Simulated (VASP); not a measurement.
# MgS in VASP: relaxing the cell with several functionals

Cell and atoms of MgS built on the rocksalt prototype are relaxed with PBE, PBEsol and LDA.

Program: VASP 6.6.1. PAW datasets, plane waves, zero pressure. Spin-unpolarised throughout; all numbers are computed.

**Experimental background.**

From a printed reference work, data compilation, for a bulk crystal of MgS at 294.15 K: lattice constant a 5.2023 Å.

How close the calculation comes is told below.

### 1 The system as given

Space group Fm-3m (No. 225), cubic; conventional cell a = 5.020 Å, 15.81 Å³ an atom. Around Mg lie 6 S at 2.51 Å; around S lie 6 Mg at 2.51 Å.

As a file:

```cif
data_structure
_symmetry_space_group_name_H-M 'P 1'
_symmetry_Int_Tables_number 1
_cell_length_a 3.5495
_cell_length_b 3.5495
_cell_length_c 3.5495
_cell_angle_alpha 60.000
_cell_angle_beta 60.000
_cell_angle_gamma 60.000
_cell_volume 31.62
loop_
_atom_site_label
_atom_site_type_symbol
_atom_site_fract_x
_atom_site_fract_y
_atom_site_fract_z
_atom_site_occupancy
Mg1 Mg 0.00000 0.00000 0.00000 1
S1 S 0.50000 0.50000 0.50000 1
```

### 2 PBE: cell and atoms

File INCAR:

```
ENCUT = 600.000000
SIGMA = 0.020000
EDIFF = 1.00e-07
EDIFFG = -5.00e-03
GGA = PE
PREC = Accurate
IBRION = 2
ISIF = 3
ISMEAR = -1
NBANDS = 11
NELM = 120
NSW = 40
LASPH = .TRUE.
LCHARG = .FALSE.
LWAVE = .FALSE.
LREAL = .FALSE.
```

File KPOINTS:

```
KPOINTS created by Atomic Simulation Environment
0
Gamma
8 8 8
0 0 0
```

File POSCAR:

```
Mg S
 1.0000000000000000
     0.0000000000000000    2.5098989999999999    2.5098989999999999
     2.5098989999999999    0.0000000000000000    2.5098989999999999
     2.5098989999999999    2.5098989999999999    0.0000000000000000
 Mg  S
   1   1
Cartesian
  0.0000000000000000  0.0000000000000000  0.0000000000000000
  2.5098989999999999  2.5098989999999999  2.5098989999999999
```

The run uses the recommended PBE PAW datasets (8 valence electrons a neutral cell).

Command:

```console
> mpirun -np 1 vasp_std
```

The first run moved the cell so far that it was started again from its end, on a fresh basis. The second run's POSCAR:

```
Mg S
 1.0000000000000000
     0.0000000000000000    2.6113702155389769    2.6113702155389769
     2.6113702155389769    0.0000000000000000    2.6113702155389769
     2.6113702155389769    2.6113702155389769    0.0000000000000000
 Mg  S
   1   1
Cartesian
  0.0000000000000000  2.6113702155389764  2.6113702155389764
  2.6113702155389769  2.6113702155389769  2.6113702155389769
```

The files below are the second run's.

Printed to the terminal (iteration lines stand in OSZICAR):

```text
POSCAR found type information on POSCAR MgS
 POSCAR found :  2 types and       2 ions
 LDA part: xc-table for (Slater+PW92), standard interpolation
 POSCAR, INCAR and KPOINTS ok, starting setup
 FFT: planning ... GRIDC
 FFT: planning ... GRID_SOFT
 FFT: planning ... GRID
 WAVECAR not read
 WARNING: random wavefunctions but no delay for mixing, default for NELMDL
 entering main loop
 curvature:   0.00 expect dE= 0.000E+00 dE for cont linesearch  0.000E+00
 search vector abs. value=  0.333E-05
 reached required accuracy - stopping structural energy minimisation
```

OSZICAR:

```text
N       E                     dE             d eps       ncg     rms          rms(c)
DAV:   1     0.261150809562E+02    0.26115E+02   -0.38441E+03   646   0.672E+02
DAV:   2    -0.724135698982E+01   -0.33356E+02   -0.31411E+02   820   0.105E+02
DAV:   3    -0.890289000245E+01   -0.16615E+01   -0.16589E+01   795   0.255E+01
DAV:   4    -0.891361305627E+01   -0.10723E-01   -0.10722E-01   766   0.242E+00
DAV:   5    -0.891368949990E+01   -0.76444E-04   -0.76443E-04   785   0.210E-01    0.436E+00
DAV:   6    -0.854386913938E+01    0.36982E+00   -0.80616E-01   721   0.352E+00    0.340E+00
DAV:   7    -0.850365394672E+01    0.40215E-01   -0.21890E-01   789   0.202E+00    0.226E+00
DAV:   8    -0.850367600479E+01   -0.22058E-04   -0.15341E-02   701   0.753E-01    0.100E+00
DAV:   9    -0.850336151241E+01    0.31449E-03   -0.84381E-04   731   0.167E-01    0.358E-01
DAV:  10    -0.850337713564E+01   -0.15623E-04   -0.25067E-04   761   0.726E-02    0.452E-02
DAV:  11    -0.850337376392E+01    0.33717E-05   -0.21697E-05   737   0.205E-02    0.214E-02
DAV:  12    -0.850337363362E+01    0.13029E-06   -0.77185E-07   771   0.536E-03    0.337E-03
DAV:  13    -0.850337356676E+01    0.66866E-07   -0.20911E-08   433   0.727E-04
   1 F= -.85033736E+01 E0= -.85033736E+01  d E =-.850337E+01
```

Parts of OUTCAR:

```text
k-points           NKPTS =     29   k-points in BZ     NKDIM =     29   number of bands    NBANDS=     11

   NELECT =       8.0000    total number of electrons

   dimension x,y,z NGX =    30 NGY =   30 NGZ =   30
   dimension x,y,z NGXF=    60 NGYF=   60 NGZF=   60

  energy-cutoff  :      600.00
  volume of cell :       35.62
      direct lattice vectors                 reciprocal lattice vectors
     0.000000000  2.611370216  2.611370216    -0.191470362  0.191470362  0.191470362
     2.611370216  0.000000000  2.611370216     0.191470362 -0.191470362  0.191470362
     2.611370216  2.611370216  0.000000000     0.191470362  0.191470362 -0.191470362

 k-points in reciprocal lattice and weights: KPOINTS created by Atomic Simulation Env
   0.00000000  0.00000000  0.00000000       0.002
   0.12500000  0.00000000  0.00000000       0.016
   0.25000000  0.00000000  0.00000000       0.016
   0.37500000  0.00000000  0.00000000       0.016
   0.50000000  0.00000000  0.00000000       0.008
   0.12500000  0.12500000  0.00000000       0.012
   0.25000000  0.12500000  0.00000000       0.047
   0.37500000  0.12500000  0.00000000       0.047
[... 21 more k-points ...]

 E-fermi :   4.0042

 k-point     1 :       0.0000    0.0000    0.0000
  band No.  band energies     occupation
      1      -8.9776      2.00000
      2       3.6258      2.00000
      3       3.6258      2.00000
      4       3.6258      2.00000
      5       7.2485      0.00000
      6      11.5870      0.00000
      7      11.5870      0.00000
      8      11.5870      0.00000
      9      13.9624      0.00000
     10      13.9624      0.00000
     11      16.1379      0.00000

 k-point     2 :       0.1250    0.0000    0.0000
  band No.  band energies     occupation
      1      -8.8294      2.00000
      2       2.5855      2.00000
      3       3.5272      2.00000
      4       3.5272      2.00000
      5       8.0549      0.00000
      6      11.2603      0.00000
      7      11.8289      0.00000
      8      11.8289      0.00000
      9      13.3197      0.00000
     10      13.3197      0.00000
     11      16.2390      0.00000

 k-point     3 :       0.2500    0.0000    0.0000
  band No.  band energies     occupation
      1      -8.4288      2.00000
      2       0.8471      2.00000
      3       3.3119      2.00000
      4       3.3119      2.00000
      5       8.5433      0.00000
      6      11.4333      0.00000
      7      11.4333      0.00000
      8      11.8666      0.00000
      9      13.8968      0.00000
     10      13.8968      0.00000
     11      15.4405      0.00000

 k-point     4 :       0.3750    0.0000    0.0000
  band No.  band energies     occupation
      1      -7.9417      2.00000
      2      -0.5752      2.00000
      3       3.1220      2.00000
      4       3.1220      2.00000
      5       8.2928      0.00000
      6      10.7660      0.00000
      7      10.7660      0.00000
      8      13.2722      0.00000
      9      15.1618      0.00000
     10      15.8419      0.00000
     11      15.8419      0.00000

 k-point     5 :       0.5000    0.0000    0.0000
  band No.  band energies     occupation
      1      -7.7008      2.00000
      2      -1.1438      2.00000
      3       3.0493      2.00000
      4       3.0493      2.00000
      5       8.1581      0.00000
      6      10.5198      0.00000
      7      10.5198      0.00000
      8      13.6168      0.00000
      9      15.7185      0.00000
     10      17.9689      0.00000
     11      17.9689      0.00000

 k-point     6 :       0.1250    0.1250    0.0000
  band No.  band energies     occupation
      1      -8.7807      2.00000
      2       2.6230      2.00000
      3       3.3074      2.00000
      4       3.3074      2.00000
      5       8.3895      0.00000
      6      10.6389      0.00000
      7      12.1292      0.00000
      8      12.2433      0.00000
      9      12.2433      0.00000
     10      14.2219      0.00000
     11      17.2635      0.00000

[... the tables of k-points 7 to 29 left out ...]

  Total        0.0067859      0.0067859      0.0067859      0.0000000      0.0000000      0.0000000
  in kB        0.3052710      0.3052710      0.3052710      0.0000000      0.0000000      0.0000000
  external PRESSURE =       0.3052710 kB  Pullay stress =       0.0000000 kB

 POSITION                                       TOTAL-FORCE (eV/Angst)
 -----------------------------------------------------------------------------------
      0.00000      0.00000      0.00000        -0.000000      0.000000      0.000000
      2.61137      2.61137      2.61137         0.000000     -0.000000     -0.000000
 -----------------------------------------------------------------------------------
    total drift:                               -0.000000     -0.000000      0.000000

  FREE ENERGIE OF THE ION-ELECTRON SYSTEM (eV)
  ---------------------------------------------------
  free  energy   TOTEN  =        -8.5033735668 eV

  energy  without entropy=       -8.5033735667  energy(sigma->0) =       -8.50337357
```

CONTCAR

```
Mg S
   1.00000000000000
     0.0000000000000000    2.6113702155389769    2.6113702155389769
     2.6113702155389769    0.0000000000000000    2.6113702155389769
     2.6113702155389769    2.6113702155389769    0.0000000000000000
  Mg              S
     1     1
Direct
     0.0000000000000000    0.0000000000000000    0.0000000000000000
     0.5000000000000000    0.5000000000000000    0.5000000000000000

  0.00000000E+00  0.00000000E+00  0.00000000E+00
  0.00000000E+00  0.00000000E+00  0.00000000E+00
```

Wall time 15 s (1 MPI rank of Intel Xeon Platinum 8488C, shared host); peak memory 0.17 GiB.

|  | before | after | change |
| --- | --- | --- | --- |
| a (Å) | 5.020 | 5.223 | +4.04 % |
| volume (Å³/atom) | 15.811 | 17.808 | +12.63 % |
| shortest distance (Å) | 2.510 | 2.611 | +4.04 % |
| space group | Fm-3m | Fm-3m | same |

### 3 Relaxing with PBEsol

This run has another start. The cell comes from an earlier relaxation with PBE in another program.

Edit INCAR of step 2 so:

```diff
@@ -4,3 +4,3 @@
 EDIFFG = -5.00e-03
-GGA = PE
+GGA = PS
 PREC = Accurate
```

KPOINTS is that of step 2.

File POSCAR:

```
Mg S
 1.0000000000000000
    -0.0000000000000000    2.6148134565394967    2.6148134565394967
     2.6148134565394967   -0.0000000000000000    2.6148134565394967
     2.6148134565394967    2.6148134565394967   -0.0000000000000000
 Mg  S
   1   1
Cartesian
  0.0000000000000000  0.0000000000000000  0.0000000000000000
  2.6148134565394967  2.6148134565394967  2.6148134565394967
```

Command:

```console
> mpirun -np 1 vasp_std
```

The first run moved the cell so far that it was started again from its end, on a fresh basis. The second run's POSCAR:

```
Mg S
 1.0000000000000000
     0.0000000000000000    2.5891096213794973    2.5891096213794973
     2.5891096213794973    0.0000000000000000    2.5891096213794973
     2.5891096213794973    2.5891096213794973    0.0000000000000000
 Mg  S
   1   1
Cartesian
  0.0000000000000000  0.0000000000000000  0.0000000000000000
  2.5891096213794973  2.5891096213794973  2.5891096213794973
```

The files below are the second run's.

Printed to the terminal (iteration lines stand in OSZICAR):

```text
POSCAR found type information on POSCAR MgS
 POSCAR found :  2 types and       2 ions
 -----------------------------------------------------------------------------
|                                                                             |
|                                                                             |
|     You enforced a specific xc type in the INCAR file but a different       |
|     I HOPE YOU KNOW WHAT YOU ARE DOING!                                     |
|                                                                             |
 -----------------------------------------------------------------------------

 LDA part: xc-table for (Slater+PW92), standard interpolation
 POSCAR, INCAR and KPOINTS ok, starting setup
 FFT: planning ... GRIDC
 FFT: planning ... GRID_SOFT
 FFT: planning ... GRID
 WAVECAR not read
 WARNING: random wavefunctions but no delay for mixing, default for NELMDL
 entering main loop
 curvature:   0.00 expect dE= 0.000E+00 dE for cont linesearch  0.000E+00
 search vector abs. value=  0.747E-08
 reached required accuracy - stopping structural energy minimisation
```

OSZICAR:

```text
N       E                     dE             d eps       ncg     rms          rms(c)
DAV:   1     0.220628457962E+02    0.22063E+02   -0.37438E+03   646   0.659E+02
DAV:   2    -0.799365409980E+01   -0.30056E+02   -0.28638E+02   798   0.111E+02
DAV:   3    -0.943270903020E+01   -0.14391E+01   -0.14356E+01   799   0.237E+01
DAV:   4    -0.944156369742E+01   -0.88547E-02   -0.88533E-02   745   0.216E+00
DAV:   5    -0.944163920087E+01   -0.75503E-04   -0.75502E-04   776   0.210E-01    0.417E+00
DAV:   6    -0.911904320148E+01    0.32260E+00   -0.67651E-01   719   0.321E+00    0.315E+00
DAV:   7    -0.907831413768E+01    0.40729E-01   -0.18487E-01   755   0.182E+00    0.194E+00
DAV:   8    -0.907575894401E+01    0.25552E-02   -0.10299E-02   698   0.581E-01    0.738E-01
DAV:   9    -0.907554743710E+01    0.21151E-03   -0.49709E-04   736   0.124E-01    0.315E-01
DAV:  10    -0.907553928724E+01    0.81499E-05   -0.15680E-04   734   0.556E-02    0.169E-02
DAV:  11    -0.907553899384E+01    0.29339E-06   -0.25389E-06   765   0.904E-03    0.173E-02
DAV:  12    -0.907553880663E+01    0.18721E-06   -0.33830E-07   742   0.320E-03    0.167E-03
DAV:  13    -0.907553876138E+01    0.45252E-07   -0.27866E-08   415   0.727E-04
   1 F= -.90755388E+01 E0= -.90755388E+01  d E =-.907554E+01
```

Parts of OUTCAR:

```text
k-points           NKPTS =     29   k-points in BZ     NKDIM =     29   number of bands    NBANDS=     11

   NELECT =       8.0000    total number of electrons

   dimension x,y,z NGX =    30 NGY =   30 NGZ =   30
   dimension x,y,z NGXF=    60 NGYF=   60 NGZF=   60

  energy-cutoff  :      600.00
  volume of cell :       34.71
      direct lattice vectors                 reciprocal lattice vectors
     0.000000000  2.589109621  2.589109621    -0.193116582  0.193116582  0.193116582
     2.589109621  0.000000000  2.589109621     0.193116582 -0.193116582  0.193116582
     2.589109621  2.589109621  0.000000000     0.193116582  0.193116582 -0.193116582

 k-points in reciprocal lattice and weights: KPOINTS created by Atomic Simulation Env
   0.00000000  0.00000000  0.00000000       0.002
   0.12500000  0.00000000  0.00000000       0.016
   0.25000000  0.00000000  0.00000000       0.016
   0.37500000  0.00000000  0.00000000       0.016
   0.50000000  0.00000000  0.00000000       0.008
   0.12500000  0.12500000  0.00000000       0.012
   0.25000000  0.12500000  0.00000000       0.047
   0.37500000  0.12500000  0.00000000       0.047
[... 21 more k-points ...]

 E-fermi :   4.1846

 k-point     1 :       0.0000    0.0000    0.0000
  band No.  band energies     occupation
      1      -8.9615      2.00000
      2       3.8056      2.00000
      3       3.8056      2.00000
      4       3.8056      2.00000
      5       7.5129      0.00000
      6      11.6503      0.00000
      7      11.6503      0.00000
      8      11.6503      0.00000
      9      14.1325      0.00000
     10      14.1325      0.00000
     11      16.1364      0.00000

 k-point     2 :       0.1250    0.0000    0.0000
  band No.  band energies     occupation
      1      -8.8052      2.00000
      2       2.7264      2.00000
      3       3.6994      2.00000
      4       3.6994      2.00000
      5       8.3168      0.00000
      6      11.3338      0.00000
      7      11.9093      0.00000
      8      11.9093      0.00000
      9      13.4894      0.00000
     10      13.4894      0.00000
     11      16.4762      0.00000

 k-point     3 :       0.2500    0.0000    0.0000
  band No.  band energies     occupation
      1      -8.3810      2.00000
      2       0.9200      2.00000
      3       3.4688      2.00000
      4       3.4688      2.00000
      5       8.6881      0.00000
      6      11.5601      0.00000
      7      11.5601      0.00000
      8      12.0997      0.00000
      9      14.0482      0.00000
     10      14.0482      0.00000
     11      15.6644      0.00000

 k-point     4 :       0.3750    0.0000    0.0000
  band No.  band energies     occupation
      1      -7.8593      2.00000
      2      -0.5672      2.00000
      3       3.2666      2.00000
      4       3.2666      2.00000
      5       8.3748      0.00000
      6      10.8961      0.00000
      7      10.8961      0.00000
      8      13.6711      0.00000
      9      15.2992      0.00000
     10      16.0348      0.00000
     11      16.0348      0.00000

 k-point     5 :       0.5000    0.0000    0.0000
  band No.  band energies     occupation
      1      -7.5980      2.00000
      2      -1.1667      2.00000
      3       3.1895      2.00000
      4       3.1895      2.00000
      5       8.2275      0.00000
      6      10.6486      0.00000
      7      10.6486      0.00000
      8      14.0291      0.00000
      9      15.8612      0.00000
     10      18.2547      0.00000
     11      18.2547      0.00000

 k-point     6 :       0.1250    0.1250    0.0000
  band No.  band energies     occupation
      1      -8.7539      2.00000
      2       2.7703      2.00000
      3       3.4665      2.00000
      4       3.4665      2.00000
      5       8.6745      0.00000
      6      10.6592      0.00000
      7      12.2966      0.00000
      8      12.3453      0.00000
      9      12.3453      0.00000
     10      14.3992      0.00000
     11      17.5532      0.00000

[... the tables of k-points 7 to 29 left out ...]

  Total        0.0003191      0.0003191      0.0003191      0.0000000      0.0000000     -0.0000000
  in kB        0.0147278      0.0147278      0.0147278      0.0000000      0.0000000     -0.0000000
  external PRESSURE =       0.0147278 kB  Pullay stress =       0.0000000 kB

 POSITION                                       TOTAL-FORCE (eV/Angst)
 -----------------------------------------------------------------------------------
      0.00000      0.00000      0.00000         0.000000      0.000000     -0.000000
      2.58911      2.58911      2.58911        -0.000000     -0.000000      0.000000
 -----------------------------------------------------------------------------------
    total drift:                               -0.000000     -0.000000      0.000000

  FREE ENERGIE OF THE ION-ELECTRON SYSTEM (eV)
  ---------------------------------------------------
  free  energy   TOTEN  =        -9.0755387614 eV

  energy  without entropy=       -9.0755387614  energy(sigma->0) =       -9.07553876
```

CONTCAR

```
Mg S
   1.00000000000000
     0.0000000000000000    2.5891096213794973    2.5891096213794973
     2.5891096213794973    0.0000000000000000    2.5891096213794973
     2.5891096213794973    2.5891096213794973    0.0000000000000000
  Mg              S
     1     1
Direct
     0.0000000000000000    0.0000000000000000    0.0000000000000000
     0.5000000000000000    0.5000000000000000    0.5000000000000000

  0.00000000E+00  0.00000000E+00  0.00000000E+00
  0.00000000E+00  0.00000000E+00  0.00000000E+00
```

It took 16 s on 1 MPI rank of Intel Xeon Platinum 8488C, shared host; peak memory 0.17 GiB.

```
                       before   after   change
                a (Å)   5.230   5.178  -0.98 %
     volume (Å³/atom)  17.878  17.356  -2.92 %
shortest distance (Å)   2.615   2.589  -0.98 %
          space group   Fm-3m   Fm-3m     same
```

(Part 1 of 2 ends here.)
